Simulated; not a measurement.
A single-point calculation of BP in the zincblende structure with the program, at the level PBE. The cell was relaxed with r2SCAN and then strained (xy shear, engineering strain (angle) +4.13 %), with the atoms relaxed again with r2SCAN; k points keep the names of the unstrained zone.

Input (YAML):
```yaml
crystal:
  lattice:
    - [0.0468407189, 2.268315684, 2.268315684]
    - [2.268315684, 0.0468407189, 2.268315684]
    - [2.3151564028, 2.3151564028, -1.0e-10]
  atoms:
    - { symbol: B, position: [0.001593299, 0.001593299, -0.001593299] }
    - { symbol: P, position: [0.248406701, 0.248406701, 0.251593299] }
kpoints:
  mp_grid: { grid: [10, 10, 10] }
  band_path:
    path:
      - [0.0, 0.0, 0.0]
      - [-0.5, -0.5, 0.0]
      - [-0.375, -0.375, 0.25]
      - [-0.375, 0.0, 0.375]
      - [0.0, 0.0, 0.5]
      - [-0.5, -0.25, 0.25]
    npoints: 1
hamiltonian:
  xc: pbe
scf:
  occupations: { method: fermi_dirac, width: 0.02 }
  n_extra_bands: 4
output:
  forces: true
  stress: true
  eigenvalues: true
```

Run as `dft run input.yaml --threads 4 --pin off --max-ram 3686MiB --backend cpu --events-out ev --progress --plain --runs-dir out`. Wall time 1.1 s on 4 threads of Intel(R) Xeon(R) 6975P-C (Granite Rapids) (shared host), load about 0.6 per core; peak host memory 0.39 GiB.

What the program printed (shortened):
```
scf.n_extra_bands = 4 over 4 filled bands (N_el = 8.0): the run solves 8 bands
Functional definition: PBE
Crystal: 2 atoms, lattice volume = 23.332 Å³
Basis set: ecut = 420 eV, 463 PW (Γ)
Symmetry: 4 space group operations
Space group: Imm2 (ITA 44)
k-points: 171 of 1000 (time reversal used)
preconditioner: auto → none  [insulator: Δε(μ)=0.863 eV  σ=0.020 eV  ℏωp=21.7 eV]
SCF 1 converged in 6 iterations: F = -912.422901 eV  dr2 = 4.25e-8
SCF converged after 6 iterations
Free energy (F): -912.422901 eV
Fermi energy:    9.891391 eV
--- Forces (eV/Å), atoms counted from 1 ---
  atom   1  B       0.00000      0.00000      0.02982
  atom   2  P       0.00000      0.00000    -0.02982
--- Stress (GPa, compression-positive) ---
        1.616276      -7.821188       0.000000
       -7.821188       1.616276       0.000000
        0.000000       0.000000       1.269451
  P = ⅓ Tr σ = 1.5007 GPa (15.007 kbar)
```

The file bands.tsv (bands near the Fermi energy, numbered from 0, rounded):
```tsv
# k_distance	band_0	band_1	band_2	band_3	band_4	band_5	band_6	band_7
# fermi_ev = 9.891391
# [0, 0, 0] at k_distance = 0.000000
# [-0.5, -0.5, 0] at k_distance = 1.384989
# [-0.375, -0.375, 0.25] at k_distance = 1.864750
# [-0.375, 0, 0.375] at k_distance = 2.724932
# [0, 0, 0.5] at k_distance = 3.585113
# [-0.5, -0.25, 0.25] at k_distance = 4.564762
# levels_relative_to = fermi_ev
0.000	-16.080	-0.765	-0.630	-0.433	2.458	2.725	3.155	6.864
1.385	-11.234	-9.194	-5.053	-4.375	0.434	1.364	11.334	11.651
1.865	-11.381	-8.752	-6.906	-3.802	1.934	4.755	9.124	10.264
2.725	-11.221	-8.767	-6.835	-4.109	1.539	5.390	8.955	9.949
3.585	-12.915	-9.667	-2.270	-2.161	3.414	4.111	4.383	9.664
4.565	-10.959	-8.650	-6.289	-6.075	4.619	6.095	6.449	7.230
```
In order the rows are Γ, X, U, K, L, W.

PBE gives an indirect gap of 0.87 eV, from Γ to X; the least direct gap is 2.89 eV at Γ. The gap is the least over the mesh and the extra points. With the atoms held, the mean pressure is +1.50 GPa (compression positive). The largest force is 0.03 eV/Å.

The values are computed, spin-unpolarised, and not measurements.
